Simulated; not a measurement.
**Choice of functional: CsCl**

```
Cs Cl
1.0
     0.00000    3.91024    3.91024
     3.91024    0.00000    3.91024
     3.91024    3.91024    0.00000
Cs Cl
1 1
Direct
  0.00000 0.00000 0.00000
  0.25000 0.25000 0.25000
```

Atoms are numbered in the order listed.

The cell was built from the zincblende type and relaxed in the same program, and has space group F-43m; it needn't be a known or the stable phase.

No spin–orbit coupling, which matters for the heavy atoms here.

One fixed cell is solved with several functionals by full-potential LAPW, scalar-relativistically. A positive pressure means that the functional wants a larger cell.

The runs use a Γ-centred 10×10×10 k mesh, Fermi–Dirac smearing of 0.03 eV, basis error target 1 meV/atom, no spin polarisation.

```tsv
setting	P (GPa)	gap over the k mesh and a high-symmetry path (eV)	lowest level at Γ above −25 eV, from the valence-band top or, without a gap, the Fermi level (eV)
PBE	0.01	4.33	-19.16
LDA	-1.10	?	-19.20
PBEsol	-0.51	4.40	-19.19
r²SCAN	-0.08	?	-19.67
```

Give the missing entry: row "LDA", column "gap over the k mesh and a high-symmetry path (eV)".

4.09.

Give the missing entry: row "r²SCAN", column "gap over the k mesh and a high-symmetry path (eV)".

4.93.

Timing: 4 timed runs behind this (inputs of 2 atoms) took 16 to 28 s of wall time each, on one thread of Arm Neoverse V2. Launch command: `dft run input.yaml --threads 1 --pin off --max-ram 2048MiB --backend cpu --events-out ev --progress --plain --runs-dir out`. The hosts were shared, so the times are rough. The program was a development build.
